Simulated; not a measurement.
These are results of DFT PBE, scalar-relativistic, plane waves, PAW, and for the lanthanide a 4f-in-core norm-conserving potential, in the program, not measurements. All cells share a 690 eV cutoff and Γ-centred k meshes spaced at most about 0.3 Å⁻¹ (about 0.25 or finer for metals, 2π included). No spin polarisation in the final relaxations.

Temperature and zero-point effects are left out. All come from trial cells, and lower structures may exist.

Task: Order these relaxed structures of TbBeC by energy, lowest first, with the energy over the lowest of them.
1.

```
Tb Be C
1.0
     3.36388    0.00000    0.00000
    -1.68194    2.91320    0.00000
     0.00000    0.00000    3.82449
Tb Be C
1 1 1
Cartesian
  1.6819 0.9711 0.0000
  0.0000 0.0000 1.9122
  0.0000 1.9421 1.9122
```

2.

```
Tb Be C
1.0
     3.49719    0.00000    0.00000
     0.00000    3.49719    0.00000
     0.00000    0.00000    7.11577
Tb Be C
2 2 2
Direct
  0.00000 0.00000 0.75000
  0.00000 0.00000 0.25000
  0.50000 0.50000 0.50000
  0.50000 0.50000 0.00000
  0.00000 0.50000 0.00000
  0.50000 0.00000 0.50000
```

3.

```
Tb Be C
1.0
     3.60853    0.00000    0.00000
     0.00000    3.60853    0.00000
     0.00000    0.00000    3.37135
Tb Be C
1 1 1
Direct
  0.00000 0.00000 0.00000
  0.50000 0.50000 0.50000
  0.50000 0.50000 0.00000
```

Result: 1 (0 meV/atom), 3 (24 meV/atom), 2 (35 meV/atom). Forms: 1 P-6m2; 3 P4/mmm; 2 P4_2/mmc. Counting C atoms around Be and Tb (those within 1.25 times the shortest such distance or 1.15 times the sum of covalent radii, 1.27 where that leaves under three): cell 1 has Tb 6, Be 3; cell 3 has Tb 4, Be 2; cell 2 has Tb 4, Be 2.

For metals, differences of a few meV/atom aren't resolved. In P-6m2, P4/mmm an odd number of valence electrons (the lanthanide is held trivalent, its 4f shell in the core) allows no gap without spin; another valence of the lanthanide, a larger cell or a magnetic state could open one. With atoms moved at random, P-6m2 came back. Other cells relaxed within their symmetry can be saddle points. Some types were kept out of the candidates beforehand, so the set may lack a known form.

The lanthanide is trivalent by construction, without f bands, f moments or other valences.

Time and hardware: 3 of the runs behind this (PBE cell relaxation; inputs of 3 to 6 atoms) took 71 s to 1.7 min of wall time each, on one thread of Arm Neoverse V2. Launch command: `dft run input.yaml --threads 1 --pin off --max-ram 2560MiB --backend cpu --events-out ev --progress --plain --runs-dir out`. The hosts were shared, and the program was a development build.
